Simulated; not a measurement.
Free-standing sheet of SnPb (a trial structure of the honeycomb type):

```
CELL_PARAMETERS angstrom
4.77436 0.00000 0.00000
-2.38718 4.13471 0.00000
0.00000 0.00000 28.00000
ATOMIC_POSITIONS crystal
Sn 0.33333 0.66667 0.51620
Pb 0.66667 0.33333 0.48380
```

These are results of an electronic-structure code, DFT PBE+D3(BJ), scalar-relativistic, plane waves, PAW, not measurements. Cutoff 420 eV; k points 12×12×1 on the computed 2-atom cell (Γ-centred); Gaussian smearing, width 0.10 eV; no spin polarisation. The sheet is isolated along c (Coulomb cut-off).

Without a field its gap is none (metal or semimetal).

Q: An external electric field is applied along +c with the atoms held. How do the gap, the energy and the largest force respond?

A:
```tsv
field (V/Å)	gap	ΔE (meV/cell)	largest force (eV/Å)
-0.20	none (metal or semimetal)	-12.5	0.007
+0.10	none (metal or semimetal)	-0.1	0.004
+0.20	none (metal or semimetal)	-4.4	0.004
+0.35	none (metal or semimetal)	-18.8	0.006
```

Spin-orbit coupling is left out, which matters for the bands of heavy elements.

Timing: 5 timed runs behind this (PBE+D3(BJ) single point; inputs of 2 atoms) needed 30 to 54 s of wall time each (median 32 s), on one thread (processor not recorded). The program was a development build.
